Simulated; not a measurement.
Method: DFT PBE, scalar-relativistic, plane waves, PAW. All cells share a 420 eV cutoff and Γ-centred k meshes spaced at most about 0.3 Å⁻¹ (2π included). No spin polarisation in the final relaxations.

Temperature and zero-point effects are left out. All come from trial cells, and lower structures may exist.

Question: Which of these relaxed structures of B2O3 is the lowest in energy?
1.

```
B O
1.0
    -3.83659    3.83659    3.83659
     3.83659   -3.83659    3.83659
     3.83659    3.83659   -3.83659
B O
4 6
Direct
  0.75000 0.75000 0.75000
  0.50000 0.00000 0.75000
  0.00000 0.75000 0.50000
  0.75000 0.50000 0.00000
  0.62500 0.87500 0.75000
  0.87500 0.75000 0.62500
  0.75000 0.62500 0.87500
  0.25000 0.87500 0.62500
  0.62500 0.25000 0.87500
  0.87500 0.62500 0.25000
```

2.

```
B O
1.0
    -3.45553    3.45553    3.45553
     3.45553   -3.45553    3.45553
     3.45553    3.45553   -3.45553
B O
4 6
Direct
  0.68622 0.68622 0.68622
  0.00000 0.81378 0.50000
  0.50000 0.00000 0.81378
  0.81378 0.50000 0.00000
  0.76483 0.75000 0.51483
  0.51483 0.76483 0.75000
  0.75000 0.51483 0.76483
  0.25000 0.98517 0.73517
  0.98517 0.73517 0.25000
  0.73517 0.25000 0.98517
```

Answer: 2. It has space group I2_13 (No. 199); the next, 1, with space group I4_132 (No. 214), lies 75 meV/atom higher. Counting O atoms around B (those within 1.25 times the shortest such distance or 1.15 times the sum of covalent radii), the lowest and the next both have B 3.

Cells relaxed within their symmetry can be saddle points. The I2_13 cell of B2O3 came from shaking the I4_132 one. The part of the Crystallography Open Database at hand lists B2O3 in space groups No. 36, 144, 152; no cell shown has one of them. Some structure types and database cells were kept out of the candidates from the start, so a known form may be missing.

Time and hardware: of two of the runs behind this (PBE cell relaxation; inputs of 10 atoms), the shorter took 2.7 s of wall time and the longer 14 s, on 4 threads of Arm Neoverse V2. Launch command: `dft run input.yaml --threads 4 --pin off --max-ram 8192MiB --backend cpu --events-out ev --progress --plain --runs-dir out`. The hosts were shared, and the program was a development build.
